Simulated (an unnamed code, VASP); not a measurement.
## InP (InP(110)) in two plane-wave programs

Wanted: the spread between two codes on one cell, functional and k mesh. The structure shown is the end of the VASP relaxation below.

Main program and level: unnamed code; plane waves, with VASP 6.6.1 beside it; single point at PBE and band structure at PBE.

### 1. Set-up

The cell holds 18 atoms: 9 In and 9 P. Cell: a = 4.369 Å, b = 6.179 Å, c = 32.665 Å, α = 90.0°, β = 90.0°, γ = 90.0°. It derives from InP. As first built, before any earlier steps moved the atoms (in the runner's words): 9 layers, strained by +3 % in the plane. Vacuum lies along c.

### 2. VASP: relaxation, PBE

This run makes the geometry at which the two programs are then compared.

Lines of VASP's logs that name or quote its potential files are left out.

INCAR reads:

```
SYSTEM = InP
PREC = Normal
ENCUT = 320
EDIFF = 1E-05
NELM = 120
ISMEAR = 0
SIGMA = 0.03
LREAL = Auto
ALGO = Fast
GGA = PE
NBANDS = 54
LORBIT = 11
LWAVE = .FALSE.
LCHARG = .FALSE.
KPAR = 2
NCORE = 2
IBRION = 2
NSW = 60
ISIF = 2
EDIFFG = -0.03
POTIM = 0.4
MAXMIX = 40
IDIPOL = 3
LDIPOL = .TRUE.
DIPOL = 0.5 0.5 0.5
```

POSCAR reads:

```
InP
1.0
    4.3690369472      0.0000000000      0.0000000000
    0.0000000000      6.1787513053      0.0000000000
    0.0000000000      0.0000000000     32.6651304844
In P
9 9
Direct
    0.0000000000      0.0000000000      0.2449094800
    0.5000000000      0.5000000000      0.3086821100
    0.0000000000      0.0000000000      0.3724547400
    0.5000000000      0.5000000000      0.4362273700
    0.0000000000      0.0000000000      0.5000000000
    0.5000000000      0.5000000000      0.5637726300
    0.0000000000      0.0000000000      0.6275452600
    0.5000000000      0.5000000000      0.6913178900
    0.0000000000      0.0000000000      0.7550905200
    0.0000000000      0.7500000000      0.3086821100
    0.5000000000      0.2500000000      0.2449094800
    0.0000000000      0.7500000000      0.4362273700
    0.5000000000      0.2500000000      0.3724547400
    0.0000000000      0.7500000000      0.5637726300
    0.5000000000      0.2500000000      0.5000000000
    0.0000000000      0.7500000000      0.6913178900
    0.5000000000      0.2500000000      0.6275452600
    0.5000000000      0.2500000000      0.7550905200
```

KPOINTS reads:

```
Automatic mesh
0
Gamma
6 4 1
0 0 0
```

Potentials, in the order of the species: In and P (PBE family, release 64).

The run is started by

```bash
> mpirun -np 4 vasp_std
```

Numbers of over 12 decimals in the logs are rounded to 6 here.

Log:

```text
[banner, memory and clock lines left out]
running    4 mpi-ranks, on    1 nodes
 distrk:  each k-point on    2 cores,    2 groups
 distr:  one band on    2 cores,    1 groups

 POSCAR found type information on POSCAR InP
 POSCAR found :  2 types and      18 ions
 LDA part: xc-table for (Slater+PW92), standard interpolation
 POSCAR, INCAR and KPOINTS ok, starting setup
 FFT: planning ... GRIDC
 FFT: planning ... GRID_SOFT
 FFT: planning ... GRID
 WAVECAR not read
 entering main loop
       N       E                     dE             d eps       ncg     rms          rms(c)
DAV:   1     0.299438551444E+03    0.29944E+03   -0.17588E+04  1304   0.667E+02
DAV:   2    -0.338442536859E+02   -0.33328E+03   -0.32154E+03  1698   0.144E+02
DAV:   3    -0.741356768177E+02   -0.40291E+02   -0.39767E+02  1600   0.512E+01
DAV:   4    -0.759687300999E+02   -0.18331E+01   -0.18258E+01  1752   0.127E+01
DAV:   5    -0.760345965092E+02   -0.65866E-01   -0.65826E-01  1706   0.227E+00    0.150E+01
RMM:   6    -0.719404858668E+02    0.40941E+01   -0.64123E+00  1296   0.513E+00    0.840E+00
RMM:   7    -0.717088003634E+02    0.23169E+00   -0.59817E+00  1296   0.473E+00    0.297E+00
RMM:   8    -0.715794918685E+02    0.12931E+00   -0.96365E-01  1296   0.253E+00    0.805E-01
RMM:   9    -0.715637079845E+02    0.15784E-01   -0.77723E-02  1354   0.955E-01    0.438E-01
RMM:  10    -0.715675303185E+02   -0.38223E-02   -0.32643E-02  1501   0.460E-01    0.335E-01
RMM:  11    -0.715702719778E+02   -0.27417E-02   -0.15927E-02  1296   0.312E-01    0.236E-01
RMM:  12    -0.715691392502E+02    0.11327E-02   -0.18293E-03  1307   0.143E-01    0.957E-02
RMM:  13    -0.715692882856E+02   -0.14904E-03   -0.93082E-04  1327   0.827E-02    0.429E-02
RMM:  14    -0.715696816150E+02   -0.39333E-03   -0.45451E-04  1325   0.562E-02    0.480E-02
RMM:  15    -0.715697589008E+02   -0.77286E-04   -0.24885E-04  1405   0.339E-02    0.274E-02
RMM:  16    -0.715697951028E+02   -0.36202E-04   -0.21555E-05   927   0.137E-02    0.221E-02
RMM:  17    -0.715699489089E+02   -0.15381E-03   -0.64250E-05  1156   0.184E-02    0.885E-03
RMM:  18    -0.715699605624E+02   -0.11654E-04   -0.16003E-05   899   0.931E-03    0.946E-03
RMM:  19    -0.715699866944E+02   -0.26132E-04   -0.81065E-06   887   0.587E-03    0.285E-03
RMM:  20    -0.715700070888E+02   -0.20394E-04   -0.91242E-06   890   0.552E-03    0.671E-03
RMM:  21    -0.715700276676E+02   -0.20579E-04   -0.54536E-06   864   0.519E-03    0.273E-03
RMM:  22    -0.715700367444E+02   -0.90769E-05   -0.98893E-07   641   0.293E-03
   1 F= -.71570037E+02 E0= -.71570028E+02  d E =-.715700E+02
[... from here on, the cycles between the ionic steps are left out ...]
   2 F= -.71981424E+02 E0= -.71981424E+02  d E =-.411388E+00
  14 F= -.72916923E+02 E0= -.72916923E+02  d E =-.349097E-02
  15 F= -.72919604E+02 E0= -.72919604E+02  d E =-.268097E-02
  16 F= -.72920624E+02 E0= -.72920624E+02  d E =-.370075E-02
  17 F= -.72922322E+02 E0= -.72922322E+02  d E =-.169750E-02
  18 F= -.72922651E+02 E0= -.72922651E+02  d E =-.202738E-02
  19 F= -.72923747E+02 E0= -.72923747E+02  d E =-.109552E-02
  20 F= -.72923789E+02 E0= -.72923789E+02  d E =-.113780E-02
  21 F= -.72925000E+02 E0= -.72925000E+02  d E =-.121100E-02
  22 F= -.72925289E+02 E0= -.72925289E+02  d E =-.149934E-02
  23 F= -.72925890E+02 E0= -.72925890E+02  d E =-.601419E-03
  24 F= -.72926331E+02 E0= -.72926331E+02  d E =-.104273E-02
 curvature:  -9.97 expect dE=-0.509E-02 dE for cont linesearch -0.131E-06
 trial: gam= 0.20953 g(F)=  0.511E-03 g(S)=  0.000E+00 ort =-0.690E-05 (trialstep = 0.172E+01)
 search vector abs. value=  0.666E-03
 bond charge predicted
       N       E                     dE             d eps       ncg     rms          rms(c)
DAV:   1    -0.729267825144E+02   -0.44790E-03   -0.22314E-02  1454   0.419E-01    0.826E-02
RMM:   2    -0.729266729169E+02    0.10960E-03   -0.16500E-03  1296   0.133E-01    0.828E-02
RMM:   3    -0.729268821656E+02   -0.20925E-03   -0.34981E-04  1298   0.643E-02    0.493E-02
RMM:   4    -0.729269245323E+02   -0.42367E-04   -0.11392E-04  1315   0.349E-02    0.374E-02
RMM:   5    -0.729269408478E+02   -0.16316E-04   -0.27637E-05   952   0.172E-02    0.298E-02
RMM:   6    -0.729269379957E+02    0.28520E-05   -0.10018E-05   881   0.994E-03
  25 F= -.72926938E+02 E0= -.72926938E+02  d E =-.606649E-03
 trial-energy change:   -0.000607  1 .order   -0.000619   -0.000877   -0.000361
 step:   2.9271(harm=  2.9271)  dis= 0.00454  next Energy=   -72.927077 (dE=-0.745E-03)
 reached required accuracy - stopping structural energy minimisation
```

Hardware: 4 MPI ranks of AMD EPYC 7R43 (Zen 3), shared host.

Parts of OUTCAR (step 2):

```text
ion  position               nearest neighbor table
   1  0.000  0.000  0.245-  10 2.59  11 2.68  11 2.68
   2  0.500  0.500  0.309-  11 2.59  13 2.59  10 2.68  10 2.68
   3  0.000  0.000  0.372-  12 2.59  10 2.59  13 2.68  13 2.68
   4  0.500  0.500  0.436-  13 2.59  15 2.59  12 2.68  12 2.68
   5  0.000  0.000  0.500-  12 2.59  14 2.59  15 2.68  15 2.68
   6  0.500  0.500  0.564-  17 2.59  15 2.59  14 2.68  14 2.68
   7  0.000  0.000  0.628-  14 2.59  16 2.59  17 2.68  17 2.68
   8  0.500  0.500  0.691-  17 2.59  18 2.59  16 2.68  16 2.68
   9  0.000  0.000  0.755-  16 2.59  18 2.68  18 2.68
  10  0.000  0.750  0.309-   1 2.59   3 2.59   2 2.68   2 2.68
  11  0.500  0.250  0.245-   2 2.59   1 2.68   1 2.68
  12  0.000  0.750  0.436-   3 2.59   5 2.59   4 2.68   4 2.68
  13  0.500  0.250  0.372-   4 2.59   2 2.59   3 2.68   3 2.68
  14  0.000  0.750  0.564-   7 2.59   5 2.59   6 2.68   6 2.68
  15  0.500  0.250  0.500-   4 2.59   6 2.59   5 2.68   5 2.68
  16  0.000  0.750  0.691-   7 2.59   9 2.59   8 2.68   8 2.68
  17  0.500  0.250  0.628-   6 2.59   8 2.59   7 2.68   7 2.68
  18  0.500  0.250  0.755-   8 2.59   9 2.68   9 2.68

  LATTYP: Found a simple orthorhombic cell.
 ALAT       =     4.3690369472
 B/A-ratio  =     1.4142135624
 C/A-ratio  =     7.4765058934

 Subroutine GETGRP returns: Found  4 space group operations
 (whereof  4 operations were pure point group operations)

The static configuration has the point symmetry C_2v.

 Found     12 irreducible k-points:

   k-points           NKPTS =     12   k-points in BZ     NKDIM =     12   number of bands    NBANDS=     54

   dimension x,y,z NGX =    20 NGY =   28 NGZ =  144
   dimension x,y,z NGXF=    40 NGYF=   56 NGZF=  288

   ENCUT  =  320.0 eV  23.52 Ry    4.85 a.u.   6.37  9.01 47.64*2*pi/ulx,y,z

   NELECT =      72.0000    total number of electrons

 k-points in reciprocal lattice and weights: Automatic mesh
   0.00000000  0.00000000  0.00000000       0.042
   0.16666667  0.00000000  0.00000000       0.083
   0.33333333  0.00000000  0.00000000       0.083
   0.50000000  0.00000000  0.00000000       0.042
   0.00000000  0.25000000  0.00000000       0.083
   0.16666667  0.25000000  0.00000000       0.167
   0.33333333  0.25000000  0.00000000       0.167
   0.50000000  0.25000000  0.00000000       0.083
   0.00000000  0.50000000  0.00000000       0.042
   0.16666667  0.50000000  0.00000000       0.083
   0.33333333  0.50000000  0.00000000       0.083
   0.50000000  0.50000000  0.00000000       0.042

 dipolmoment           0.000000      0.000000     -0.000000 electrons x Angstroem

 average (electrostatic) potential at core
       1 -42.8182       2 -42.5811       3 -42.6556       4 -42.6324       5 -42.6419
       6 -42.6324       7 -42.6556       8 -42.5811       9 -42.8182      10 -88.4406
      11 -88.1311      12 -88.4204      13 -88.3757      14 -88.4204      15 -88.4025
      16 -88.4406      17 -88.3757      18 -88.1311

 E-fermi :  -0.4867

 k-point     1 :       0.0000    0.0000    0.0000
  band No.  band energies     occupation
    ...
     32      -0.9113      2.00000
     33      -0.7615      2.00000
     34      -0.7578      2.00000
     35      -0.6903      2.00000
     36      -0.6315      2.00000
     37       0.0266      0.00000
     38       0.6281      0.00000
     39       1.0688      0.00000
     40       1.2421      0.00000
     41       1.2693      0.00000
    ...

 k-point     2 :       0.1667    0.0000    0.0000
  band No.  band energies     occupation
    ...
     32      -1.4719      2.00000
     33      -1.2587      2.00000
     34      -1.1612      2.00000
     35      -0.9442      2.00000
     36      -0.6876      2.00000
     37       1.0773      0.00000
     38       1.4320      0.00000
     39       1.7365      0.00000
     40       1.8394      0.00000
     41       1.9034      0.00000
    ...

 k-point     3 :       0.3333    0.0000    0.0000
  band No.  band energies     occupation
    ...
     32      -1.8254      2.00000
     33      -1.7544      2.00000
     34      -1.4342      2.00000
     35      -1.1381      2.00000
     36      -0.8788      2.00000
     37       1.1654      0.00000
     38       1.2401      0.00000
     39       1.7140      0.00000
     40       1.8468      0.00000
     41       1.9466      0.00000
    ...

  Total      -13.0716152     -8.1373774     -0.3203332      0.0000000      0.0000000      0.0000000
  in kB      -23.7502950    -14.7850982     -0.5820251      0.0000000      0.0000000      0.0000000
  external PRESSURE =     -13.0391394 kB  Pullay stress =       0.0000000 kB

  energy-cutoff  :      320.00
  volume of cell :      881.80
      direct lattice vectors                 reciprocal lattice vectors
     4.369036947  0.000000000  0.000000000     0.228883393  0.000000000  0.000000000
     0.000000000  6.178751305  0.000000000     0.000000000  0.161844999  0.000000000
     0.000000000  0.000000000 32.665130484     0.000000000  0.000000000  0.030613685

 POSITION                                       TOTAL-FORCE (eV/Angst)
 -----------------------------------------------------------------------------------
      4.36904      0.37769      8.47536        -0.000000     -0.005568      0.000755
      2.18452      3.04017      9.98909        -0.000000     -0.014150      0.012070
      0.00000      6.13880     12.18799        -0.000000     -0.000439      0.000807
      2.18452      3.04239     14.23219        -0.000000      0.007420     -0.008075
      4.36904      6.15088     16.33257        -0.000000     -0.008694      0.000000
      2.18452      3.04239     18.43294        -0.000000      0.007420      0.008075
      0.00000      6.13880     20.47714        -0.000000     -0.000439     -0.000807
      2.18452      3.04017     22.67604        -0.000000     -0.014150     -0.012070
      4.36904      0.37769     24.18977         0.000000     -0.005568     -0.000755
      0.00000      4.53554     10.08470        -0.000000     -0.001165      0.002574
      2.18452      1.59782      7.80964         0.000000      0.023847      0.003571
      0.00000      4.55411     14.25706        -0.000000     -0.010432     -0.015094
      2.18452      1.47907     12.13375        -0.000000      0.000199      0.008943
      0.00000      4.55411     18.40807        -0.000000     -0.010432      0.015094
      2.18452      1.47137     16.33257        -0.000000      0.009272      0.000000
      0.00000      4.53554     22.58043         0.000000     -0.001165     -0.002574
      2.18452      1.47907     20.53138        -0.000000      0.000199     -0.008943
      2.18452      1.59782     24.85549         0.000000      0.023847     -0.003571
 -----------------------------------------------------------------------------------
    total drift:                                0.000000     -0.008368     -0.000008

  FREE ENERGIE OF THE ION-ELECTRON SYSTEM (eV)
  ---------------------------------------------------
  free  energy   TOTEN  =       -72.9269379957 eV

  energy  without entropy=      -72.9269379957  energy(sigma->0) =      -72.92693800

 reached required accuracy - stopping structural energy minimisation

 vacuum level on the upper side and lower side of the slab         4.626         4.626

 total charge
# of ion       s       p       d       tot
------------------------------------------
    1        1.252   1.132   0.156   2.541
    2        1.174   1.275   0.195   2.645
    3        1.175   1.273   0.190   2.638
    4        1.176   1.271   0.192   2.639
    5        1.175   1.279   0.195   2.649
    6        1.176   1.271   0.192   2.639
    7        1.175   1.273   0.190   2.638
    8        1.174   1.275   0.195   2.645
    9        1.252   1.132   0.156   2.541
   10        1.046   1.434   0.000   2.480
   11        1.083   1.366   0.000   2.450
   12        1.043   1.436   0.000   2.480
   13        1.045   1.430   0.000   2.475
   14        1.043   1.436   0.000   2.480
   15        1.043   1.436   0.000   2.480
   16        1.046   1.434   0.000   2.480
   17        1.045   1.430   0.000   2.475
   18        1.083   1.366   0.000   2.450
--------------------------------------------------
tot         20.208  23.952   1.663  45.822

[... 3 further parts left out ...]
```

The data set In keeps the semicore shell frozen, which is cheaper and a little less accurate. The run keeps the 4 symmetry operations of its start, so it cannot find a distortion of lower symmetry.

(Part 1 of 3 ends here.)

[Lines on the potential files, build, host, timing and source positions are cut from VASP's logs without a mark.]

[Logs are printed without paths, hosts, clocks, repeated set-up lines and the standing remarks that a program may print on its own settings, such as how far it seeks lower states.]

[Hosts, paths, dates, database ids (printed as entryN), source tags and the programs' standing remarks are cut or masked in the printed files.]
